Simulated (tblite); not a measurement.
# BeSe at GFN1-xTB (tblite): moving one setting at a time

Aim: start from a run with usual settings and see what each changed setting does to the results.

Program: tblite 0.8.0. Level of theory: GFN1-xTB (tblite), atoms fixed, no spin polarisation. These are calculated values, not measurements.

**1. The system as given**

It takes space group F-43m (No. 216, cubic). The conventional cell has a = 5.162 Å, b = 5.162 Å, c = 5.162 Å, α = 90.00°, β = 90.00°, γ = 90.00°. Be (site symmetry -43m) is surrounded by 4 Se at 2.24 Å. Around Se (site symmetry -43m) lie 4 Be at 2.24 Å.

Structure file:

```
CELL_PARAMETERS angstrom
0.00000 2.58104 2.58104
2.58104 0.00000 2.58104
2.58104 2.58104 0.00000
ATOMIC_POSITIONS crystal
Be 0.00000 0.00000 0.00000
Se 0.25000 0.25000 0.25000
```

The structure type (zincblende) is imposed and need not be the compound's stable one.

**2. The reference run**

The input, run.py:

```python
import json
from ase import Atoms
from ase.build import make_supercell
from ase.units import Bohr, GPa, Hartree
from tblite.interface import Calculator

atoms = Atoms(['Be', 'Se'],
              cell=[[0.0, 2.58103537, 2.58103537], [2.58103537, 0.0, 2.58103537], [2.58103537, 2.58103537, 0.0]],
              scaled_positions=[[0.0, 0.0, 0.0], [0.25, 0.25, 0.25]],
              pbc=True)
cluster = make_supercell(atoms, [[-2, 2, 2], [-2, -2, 2], [2, -2, 2]])
calc = Calculator('GFN1-xTB', cluster.numbers, cluster.positions / Bohr, lattice=cluster.cell[:] / Bohr, periodic=cluster.pbc)
calc.set('temperature', 0.02 / Hartree)
calc.set('max-iter', 150)
res = calc.singlepoint()
levels = res.get('orbital-energies') * Hartree
nv = round(res.get('orbital-occupations').sum() / 2)
cells = len(cluster) // len(atoms)
out = {'energy_per_cell': res.get('energy') * Hartree / cells, 'homo': levels[nv - 1], 'lumo': levels[nv],
       'stress': (-res.get('virial') * Hartree / cluster.get_volume() / GPa).tolist(), 'charges': res.get('charges')[:len(atoms)].tolist(), 'electrons': 2 * nv / cells}
json.dump(out, open('results.json', 'w'))
for key, value in out.items():
    print(key, value)
```

Run with:

```
$ python run.py
```

Log:

```text
------------------------------------------------------------
  cycle        total energy    energy error   density error
------------------------------------------------------------
      1     -135.1967845722  -1.3515844E+02   8.6208304E-01
      2     -135.6014352493  -4.0465068E-01   5.2464617E-01
      3     -135.5808617948   2.0573455E-02   1.0726782E-01
      4     -135.6213211724  -4.0459378E-02   7.6102907E-04
      5     -135.6213223784  -1.2060220E-06   6.9337822E-04
      6     -135.6213227972  -4.1884161E-07   5.5071193E-06
------------------------------------------------------------

 total:                                   5.794 sec
energy_per_cell -115.32638024282467
homo -10.635791364616006
lumo -9.078744432923912
stress [[-0.6628522190373628, -5.501751488628589e-07, 5.501751366252975e-07], [-5.501751488568941e-07, -0.6628522190373916, 5.501751474130518e-07], [5.501751366958001e-07, 5.501751472952385e-07, -0.6628522190373207]]
charges [0.1213904078146546, -0.12138619960332374]
electrons 8.0
```

It took 7 s on 1 thread of AMD EPYC, shared host; peak memory 0.11 GiB.

Gap 1.56 eV; pressure -0.7 GPa. The 64 atoms of the cluster fold only a few k-points onto the zone centre, so gap and energy may not be converged in the cluster's size.

**3. Change: mixer-damping = 0.7**

run.py, as its differences from that of step 2:

```diff
@@ -14,2 +14,3 @@
 calc.set('max-iter', 150)
+calc.set('mixer-damping', 0.7)
 res = calc.singlepoint()
```

Run with:

```
$ python run.py
```

Log:

```text
------------------------------------------------------------
  cycle        total energy    energy error   density error
------------------------------------------------------------
      1     -135.1967845722  -1.3515844E+02   8.6208304E-01
      2     -135.0362614514   1.6052312E-01   3.6170202E-01
      3     -134.5078463795   5.2841507E-01   3.1736716E-01
      4     -135.6205391598  -1.1126928E+00   8.1129141E-03
      5     -135.6213227235  -7.8356369E-04   4.1451871E-04
      6     -135.6213227242  -7.2270723E-10   7.3816633E-05
      7     -135.6213227951  -7.0875444E-08   7.4204383E-06
------------------------------------------------------------

 total:                                   5.924 sec
energy_per_cell -115.32638024101657
homo -10.635792011279571
lumo -9.078706732271677
stress [[-0.6627757031546511, -5.503240648026564e-07, 5.503240644321966e-07], [-5.503240647966914e-07, -0.6627757031547369, 5.503240567633357e-07], [5.503240645026989e-07, 5.503240566455223e-07, -0.6627757031546043]]
charges [0.12139678395129172, -0.12140803392763128]
electrons 8.0
```

Run time: 7 s. Hardware: 1 thread of AMD EPYC, shared host; peak memory 0.12 GiB.

Against the reference run the gap moves by 0.00 eV and the energy by 0.0 meV/atom.

**4. Change: mixer-damping = 0.1**

run.py, as its differences from that of step 3:

```diff
@@ -14,3 +14,3 @@
 calc.set('max-iter', 150)
-calc.set('mixer-damping', 0.7)
+calc.set('mixer-damping', 0.1)
 res = calc.singlepoint()
```

Run with:

```
$ python run.py
```

Log:

```text
------------------------------------------------------------
  cycle        total energy    energy error   density error
------------------------------------------------------------
      1     -135.1967845722  -1.3515844E+02   8.6208304E-01
      2     -135.4099345886  -2.1315002E-01   7.7266936E-01
      3     -135.1383244271   2.7161016E-01   2.6460282E-01
      4     -135.6052492479  -4.6692482E-01   3.8732877E-02
      5     -135.6213211031  -1.6071855E-02   5.7906531E-04
      6     -135.6213193345   1.7686380E-06   4.8845339E-04
      7     -135.6213227970  -3.4624922E-06   7.1008524E-06
      8     -135.6213227978  -8.2116003E-10   9.9657305E-07
------------------------------------------------------------

 total:                                   6.098 sec
energy_per_cell -115.32638024329631
homo -10.635792448253287
lumo -9.078712384094159
stress [[-0.6627862374418007, -5.502245339107147e-07, 5.502245351310035e-07], [-5.5022453390475e-07, -0.6627862374418177, 5.502245451487433e-07], [5.502245352015057e-07, 5.5022454503093e-07, -0.6627862374417367]]
charges [0.12140110087995737, -0.12139653344489729]
electrons 8.0
```

Run time: 7.2 s. Hardware: 1 thread of AMD EPYC, shared host; peak memory 0.12 GiB.

Against the reference run the gap moves by 0.00 eV and the energy by 0.0 meV/atom.

**5. Change: accuracy = 0.01**

run.py, as its differences from that of step 4:

```diff
@@ -14,3 +14,3 @@
 calc.set('max-iter', 150)
-calc.set('mixer-damping', 0.1)
+calc.set('accuracy', 0.01)
 res = calc.singlepoint()
```

Run with:

```
$ python run.py
```

Log:

```text
------------------------------------------------------------
  cycle        total energy    energy error   density error
------------------------------------------------------------
      1     -135.1967845722  -1.3515844E+02   8.6208304E-01
      2     -135.6014352493  -4.0465068E-01   5.2464617E-01
      3     -135.5808617948   2.0573455E-02   1.0726782E-01
      4     -135.6213211724  -4.0459378E-02   7.6102907E-04
      5     -135.6213223784  -1.2060220E-06   6.9337822E-04
      6     -135.6213227972  -4.1884161E-07   5.5071193E-06
      7     -135.6213227978  -5.7036686E-10   4.7212002E-07
      8     -135.6213227978  -3.3253400E-12   2.7313126E-07
      9     -135.6213227978  -2.5579538E-13   3.1300129E-09
------------------------------------------------------------

 total:                                   6.375 sec
energy_per_cell -115.3263802433127
homo -10.63579149730326
lumo -9.078713524365128
stress [[-0.6627905043677871, -5.502255163132479e-07, 5.502255123722724e-07], [-5.502255163072832e-07, -0.6627905043677644, 5.502255201481537e-07], [5.502255124427748e-07, 5.502255200303406e-07, -0.6627905043677165]]
charges [0.1213993073420041, -0.12139635005914778]
electrons 8.0
```

Wall time 7.5 s (1 thread of AMD EPYC, shared host); peak memory 0.12 GiB.

Against the reference run the gap moves by 0.00 eV and the energy by 0.0 meV/atom.

**6. Change: accuracy = 1000.0**

run.py, as its differences from that of step 5:

```diff
@@ -14,3 +14,3 @@
 calc.set('max-iter', 150)
-calc.set('accuracy', 0.01)
+calc.set('accuracy', 1000.0)
 res = calc.singlepoint()
```

Run with:

```
$ python run.py
```

Log:

```text
------------------------------------------------------------
  cycle        total energy    energy error   density error
------------------------------------------------------------
      1     -135.1979505822  -1.3515961E+02   8.6205501E-01
      2     -135.6024293494  -4.0447877E-01   5.2463753E-01
      3     -135.5818672824   2.0562067E-02   1.0721407E-01
      4     -135.6222959558  -4.0428673E-02   7.6134955E-04
      5     -135.6222971584  -1.2025885E-06   6.9345421E-04
------------------------------------------------------------

 total:                                   2.599 sec
energy_per_cell -115.32720879654285
homo -10.63539022529391
lumo -9.06892825842137
stress [[-0.6796055252748798, -5.514238260338694e-07, 5.514238302901796e-07], [-5.51423826027904e-07, -0.6796055252748723, 5.514238357227383e-07], [5.514238303606811e-07, 5.514238356049249e-07, -0.67960552527487]]
charges [0.12164961213707648, -0.12164722741169735]
electrons 8.0
```

Run time: 3.7 s. Hardware: 1 thread of AMD EPYC, shared host; peak memory 0.12 GiB.

Against the reference run the gap moves by +0.01 eV and the energy by -0.4 meV/atom.

**7. Change: cluster = 1x1x1**

run.py, as its differences from that of step 6:

```diff
@@ -10,3 +10,3 @@
               pbc=True)
-cluster = make_supercell(atoms, [[-2, 2, 2], [-2, -2, 2], [2, -2, 2]])
+cluster = make_supercell(atoms, [[-1, 1, 1], [-1, -1, 1], [1, -1, 1]])
 calc = Calculator('GFN1-xTB', cluster.numbers, cluster.positions / Bohr, lattice=cluster.cell[:] / Bohr, periodic=cluster.pbc)
@@ -14,3 +14,2 @@
 calc.set('max-iter', 150)
-calc.set('accuracy', 1000.0)
 res = calc.singlepoint()
```

Run with:

```
$ python run.py
```

Log:

```text
------------------------------------------------------------
  cycle        total energy    energy error   density error
------------------------------------------------------------
      1     -16.63172750226  -1.6626935E+01   8.9105977E-01
      2     -16.74387666709  -1.1214916E-01   5.4899397E-01
      3     -16.74389071910  -1.4052014E-05   1.4656932E-01
      4     -16.74495785081  -1.0671317E-03   1.0054128E-03
      5     -16.74495993142  -2.0806061E-06   5.3315336E-04
      6     -16.74495992967   1.7459989E-09   5.2055397E-05
      7     -16.74495993449  -4.8206097E-09   1.1572035E-07
------------------------------------------------------------

 total:                                   0.511 sec
energy_per_cell -113.91339218499817
homo -10.760420893209943
lumo -9.808355595324375
stress [[10.649801291670862, -2.9461506128193246e-06, 2.946150621209184e-06], [-2.9461506128060737e-06, 10.649801291670874, 2.9461506397709622e-06], [2.946150621295632e-06, 2.9461506398724584e-06, 10.649801291670926]]
charges [0.22077417078999018, -0.22077444942791388]
electrons 8.0
```

Wall time 1.7 s (1 thread of AMD EPYC, shared host); peak memory 0.093 GiB.

Against the reference run the gap moves by -0.60 eV and the energy by +706.5 meV/atom. One cell at the zone centre alone can't describe the crystal.

**8. Results**

| change | ends | gap (eV) | energy (meV/atom) | pressure (GPa) | time |
| --- | --- | --- | --- | --- | --- |
| none | converged | 1.56 | 0 | -0.7 | 7 s |
| mixer-damping = 0.7 | converged | 0.00 | 0.0 | 0.0 | 7 s |
| mixer-damping = 0.1 | converged | 0.00 | 0.0 | 0.0 | 7.2 s |
| accuracy = 0.01 | converged | 0.00 | 0.0 | 0.0 | 7.5 s |
| accuracy = 1000.0 | converged | +0.01 | -0.4 | 0.0 | 3.7 s |
| cluster = 1x1x1 | converged | -0.60 | +706.5 | +11.3 | 1.7 s |

The first row holds values, the others changes from it. Keys are the program's: temperature in eV (tblite) or K (CP2K), cutoffs in Ry, CUTOFP in Å. Among the numerical settings, cluster = 1x1x1 moves the energy most (+706.5 meV/atom). The changed runs test settings; they are no properties of the crystal.
